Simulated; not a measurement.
Below is a relaxed structure of Zn4SO3. The cell was found from a structure generator's guess, not taken from experiment.

Computed with an electronic-structure code, DFT PBE, scalar-relativistic, plane waves, PAW. Cutoff 420 eV, Γ-centred mesh, Gaussian smearing, no spin polarisation.

```xyz
8
Lattice="4.8203 0.0000 0.0000 0.0000 4.8203 0.0000 0.0000 0.0000 4.8203" Properties=species:S:1:pos:R:3 pbc="T T T"
Zn    3.7147    3.7147    3.7147
Zn    3.7147    1.1056    1.1056
Zn    1.1056    3.7147    1.1056
Zn    1.1056    1.1056    3.7147
S     2.4101    2.4101    2.4101
O     0.0000    0.0000    2.4101
O     0.0000    2.4101    0.0000
O     2.4101    0.0000    0.0000
```

The zero of energy is the elements' standard structures at the same level (O₂ as a molecule); no fitted shifts are applied.

(1) Find its symmetry and describe it.

(2) How far does it lie from the elements in energy?

(3) Is it a metal?

Results:

(1) P-43m (No. 215), with S and O ordered on zinc blende sites. Conventional cell: a = 4.820 Å. Zn has 3 O at 2.04 Å and 1 S at 2.26 Å; around S lie 4 Zn at 2.26 Å; around O lie 4 Zn at 2.04 Å.

(2) −1.192 eV/atom. It lies below the elements, which doesn't yet make it stable against other compounds or structures.

(3) No, the gap on the 8×8×8 mesh is 0.43 eV.

The last run used an 8×8×8 mesh for its 8-atom cell and Gaussian smearing of 0.02 eV. Kohn–Sham gaps at this level usually fall short of measured ones. The reference form of S is held partly by dispersion forces, which this level lacks. A structure relaxed within its symmetry needn't be a true minimum.

Wall times with 8 atoms in the input, where recorded: PBE single point, 4.5 s; PBE cell relaxation (2 runs), 26 to 58 s each. They ran on one thread of Arm Neoverse V2. Launch command: `dft run input.yaml --threads 1 --pin off --max-ram 2560MiB --backend cpu --events-out ev --progress --plain --runs-dir out`. The times give a sense of scale, and aren't a controlled comparison. The hosts were shared, so the times are rough. The program was a development build.
